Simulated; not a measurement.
All cells: G0W0@PBE, full frequency by contour deformation, hard PAW set made for 700 eV, band sums completed; response cutoff 200 eV, empty bands to 110 eV before completion, primitive cells on a 4×4×4 mesh, no spin-orbit coupling. Band edges are those of the mesh. The build that completes the sums treats q → 0 its own way. The mesh is coarse, the sums aren't at the basis limit and many cells are compressed or hypothetical, so the values aren't those of the ambient crystals.

Problem. Which cell has the G0W0 gap between the Kohn-Sham band edges equal to 2.23 eV?
A. AlP (F-43m), 2 atoms, 18.3 Å³ an atom
B. carbon (Fd-3m), 2 atoms, 5.7 Å³ an atom
C. BAs (F-43m), 2 atoms, 13.3 Å³ an atom
D. Li$_{2}$O (Fm-3m), 3 atoms, 7.4 Å³ an atom
E. KBr (Fm-3m), 2 atoms, 34.6 Å³ an atom

Solution. A. The others: carbon 6.03 eV, KBr 7.30 eV, BAs 2.06 eV, Li2O 8.16 eV.

This ran on a trial build of the method. Model cells at fixed atoms, which needn't be the relaxed known crystals. The mesh overscreens AlP, BAs strongly, which shrinks the G0W0 correction.
